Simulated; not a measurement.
## Structure relaxation of LiHF2

The calculation used DFT PBE, scalar-relativistic, plane waves, PAW.

LiHF2 was placed on the sites of a reported ScGa2Ni cell (Cmcm, No. 63), with Li in place of Sc, H in place of Ni, F in place of Ga, at a guessed volume.

Input of the last, converged step (default PAW datasets):

```yaml
crystal:
  lattice:
    - [1.455745056, -6.3815313378, 0.0]
    - [1.455745056, 6.3815313378, 0.0]
    - [0.0, 0.0, 4.8379284031]
  atoms:
    - { symbol: Li, position: [0.8606425634, 0.1393574366, 0.75] }
    - { symbol: Li, position: [0.1393574366, 0.8606425634, 0.25] }
    - { symbol: H, position: [0.6343496367, 0.3656503633, 0.75] }
    - { symbol: H, position: [0.3656503633, 0.6343496367, 0.25] }
    - { symbol: F, position: [0.6357824953, 0.3642175047, 0.5138556396] }
    - { symbol: F, position: [0.3642175047, 0.6357824953, 0.0138556396] }
    - { symbol: F, position: [0.3642175047, 0.6357824953, 0.4861443604] }
    - { symbol: F, position: [0.6357824953, 0.3642175047, 0.9861443604] }
basis:
  ecutwfc: 420
kpoints:
  mp_grid: { grid: [8, 8, 6] }
hamiltonian:
  xc: pbe
scf:
  occupations: { method: gaussian, width: 0.02 }
output:
  forces: true
  stress: true
  eigenvalues: true
relax:
  adjacent_minimum: "off"
  f_tol: 0.01
  max_steps: 80
  cell: { stress_tol: 0.05 }
```

Launched as:

```bash
dft run input.yaml --threads 1 --pin off --max-ram 2560MiB --backend cpu --events-out ev --progress --plain --runs-dir out
```

Time: 3.3 min on 1 thread of Arm Neoverse V1, on a shared host, peak memory 0.44 GiB.

End of the output:

```
SCF converged after 4 iterations
Free energy (F): -3681.588088 eV
Harris-Foulkes:  -3681.588088 eV  (|F-HF|=3.43e-10)
Internal energy: -3681.588088 eV  (E = F + TS)
E sigma→0 (E₀):  -3681.588088 eV
Fermi energy:    0.468389 eV
--- Per-component energies (eV) ---
  E_band       = -470.975002
  E_kinetic    = 897.623021
  E_local      = -3382.028192  (includes V_loc(G=0)·N_el)
  E_nonlocal   = 230.722989
  E_hartree    = 1267.557202
  E_xc         = -359.135105
  E_vxc        = -460.568184  (∫ρ·V_xc dr)
  E_paw        = -845.965251  (= ΣΔE_a)
  E_vpaw       = -291.845545  (= ΣTr[D̂ρ^β])
  E_aug_tail   = 0.006791  (compensation charges beyond the density's cutoff)
  E_ewald      = -1490.369545
  E_smearing   =  0.000000  (= −TS)
  E_closure    = 0.000000  (closes the sum)
  Σ components = -3681.588088   (vs F -3681.588088, Δ=0.00e0)
--- Forces (eV/Å), atoms counted from 1 ---
  atom   1  Li     0.00000000    -0.00026076     0.00000000
  atom   2  Li     0.00000000     0.00026076     0.00000000
  atom   3  H      0.00000000     0.00017644     0.00000000
  atom   4  H      0.00000000    -0.00017644     0.00000000
  atom   5  F      0.00000000    -0.00020505    -0.00015498
  atom   6  F      0.00000000     0.00020505    -0.00015498
  atom   7  F      0.00000000     0.00020505     0.00015498
  atom   8  F      0.00000000    -0.00020505     0.00015498
  max |Σ_I F_I| component: 8.13e-20 eV/Å
--- Stress (GPa, compression-positive) ---
       -0.006424       0.000000       0.000000
        0.000000       0.037787       0.000000
        0.000000       0.000000      -0.006195
  P = ⅓ Tr σ = 0.0084 GPa (0.084 kbar)
--- Relaxed structure (14 steps of the walk, 14 accepted, 6 SCFs on fresh bases) ---
  F+E_penalty+E_count = -3681.58808849 eV   max|allowed force component| = 2.608e-4 eV/Å   (the final SCF, on the basis selected at the relaxed cell)
  cell:  # Å, volume = 94.3005 Å³
    - [1.452165, -6.725264, 0.0]
    - [1.452165, 6.725264, 0.0]
    - [0.0, 0.0, 4.827906]
  atoms:
    - { symbol: Li, position: [0.860833, 0.139167, 0.750000] }
    - { symbol: Li, position: [0.139167, 0.860833, 0.250000] }
    - { symbol: H, position: [0.634668, 0.365332, 0.750000] }
    - { symbol: H, position: [0.365332, 0.634668, 0.250000] }
    - { symbol: F, position: [0.636030, 0.363970, 0.513208] }
    - { symbol: F, position: [0.363970, 0.636030, 0.013208] }
    - { symbol: F, position: [0.363970, 0.636030, 0.486792] }
    - { symbol: F, position: [0.636030, 0.363970, 0.986792] }
```

Total energies depend on the potentials used, so only differences within one code and one set of settings carry meaning.

The result has space group Cmcm (No. 63). Around Li lie 4 F at 1.93 Å; H has 2 F at 1.14 Å; around F lie 1 H at 1.14 Å.

Against the elements it lies at -2.262 eV/atom. Formation energies are uncorrected and refer to the elements' standard structures at the same level (F₂, H₂ as molecules).

Weakly bound directions are ill-defined at this level, which has no dispersion term.

Symmetry constrained the relaxation, so the result can be a saddle point.